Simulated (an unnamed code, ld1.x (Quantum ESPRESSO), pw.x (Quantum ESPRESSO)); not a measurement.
**From atom to crystal: RRKJ potential for Al (Z = 13)**

- Element: Al
- Generator: ld1.x (Quantum ESPRESSO) 7.5
- Type: norm-conserving RRKJ (Kleinman–Bylander form)
- Functional: PBEsol
- Relativity: scalar-relativistic
- Frozen core: [Ne]
- Valence charge: 3
- Reference configuration: 3s2 3p1
- Partial waves: 3p (bound): rc 1.95 bohr; 3d channel at 0.35 Ry: rc 2.30 bohr; 3s (bound): rc 2.20 bohr
- Local potential: the s channel
- Core correction: a·sin(br)/r model core, default radius (core density twice the valence density)

Atomic tests: cutoffs needed: 10 Ry and 25 Ry (the cutoffs (Ry, on a coarse ladder) from which the occupation-weighted sum of valence levels, in a spherical-Bessel basis at the reference potential, stays within 10 and 1 mRy of its value at 400 Ry); ghost test: no extra level below or beside the all-electron valence levels (p, d, s, f tested) (spherical-Bessel basis up to 400 Ry, 20 bohr box); largest excitation error: +13 meV (all-electron minus pseudo) for 3s1 3p0, out of 7 test configurations.

Crystal test: diamond Al in pw.x 7.5, no spin, 8³ k-points, Fermi–Dirac smearing 0.01 Ry, cutoffs 50/200 Ry. The lattice is a test structure that the element need not adopt, and mesh and smearing are coarse.

pw.x input:

```
&control
  calculation='scf', prefix='x', pseudo_dir='./', outdir='./tmp', tstress=.true., disk_io='none'
/
&system
  ibrav=0, nat=2, ntyp=1, ecutwfc=50, ecutrho=200, nbnd=10,
  occupations='smearing', smearing='fd', degauss=0.01
/
&electrons
  conv_thr=1e-09, mixing_beta=0.4, electron_maxstep=70
/
ATOMIC_SPECIES
Al 1.0 Al.UPF
CELL_PARAMETERS angstrom
  0.00000000 2.99885141 2.99885141
  2.99885141 0.00000000 2.99885141
  2.99885141 2.99885141 0.00000000
ATOMIC_POSITIONS crystal
Al 0.0000 0.0000 0.0000
Al 0.2500 0.2500 0.2500
K_POINTS automatic
8 8 8 0 0 0
```

```bash
pw.x < Al.scf.in > Al.scf.out
```

How does the run end?

It converges; the pressure is -0.32 GPa against 0.01 GPa from all-electron LAPW.  The log shows:

```
     lattice parameter (alat)  =       8.0144  a.u.
     unit-cell volume          =     363.9917 (a.u.)^3
     number of electrons       =         6.00
     number of Kohn-Sham states=           10
     kinetic-energy cutoff     =      50.0000  Ry
     charge density cutoff     =     200.0000  Ry
     scf convergence threshold =      1.0E-09
     Exchange-correlation= PBESOL
     number of k points=    29  Fermi-Dirac smearing, width (Ry)=  0.0100
     iteration #  1     ecut=    50.00 Ry     beta= 0.40
     total energy              =     -10.78623235 Ry
     estimated scf accuracy    <       0.00883258 Ry
     iteration #  2     ecut=    50.00 Ry     beta= 0.40
     total energy              =     -10.78589627 Ry
     estimated scf accuracy    <       0.00307524 Ry
     iteration #  3     ecut=    50.00 Ry     beta= 0.40
     total energy              =     -10.78591899 Ry
     estimated scf accuracy    <       0.00000427 Ry
     iteration #  4     ecut=    50.00 Ry     beta= 0.40
     c_bands:  1 eigenvalues not converged
     total energy              =     -10.78591991 Ry
     estimated scf accuracy    <       0.00000025 Ry
     iteration #  5     ecut=    50.00 Ry     beta= 0.40
     total energy              =     -10.78591994 Ry
     estimated scf accuracy    <          2.8E-09 Ry
     iteration #  6     ecut=    50.00 Ry     beta= 0.40
     the Fermi energy is     2.8217 ev
!    total energy              =     -10.78591994 Ry
     estimated scf accuracy    <          5.7E-10 Ry
     smearing contrib. (-TS)   =      -0.00680753 Ry
     The total energy is F=E-TS. E is the sum of the following terms:
     one-electron contribution =       3.10357961 Ry
     hartree contribution      =       0.38860663 Ry
     xc contribution           =      -5.71631091 Ry
     ewald contribution        =      -8.55498773 Ry
     convergence has been achieved in   6 iterations
          total   stress  (Ry/bohr**3)                   (kbar)     P=       -3.20
     Message from routine punch:
     Nothing written, as per user request (disk_io='none')
```

Timing: one of the runs behind this took 1.6 s of wall time on one thread of Arm Neoverse V1. The machine was shared with other jobs, which can slow a run.
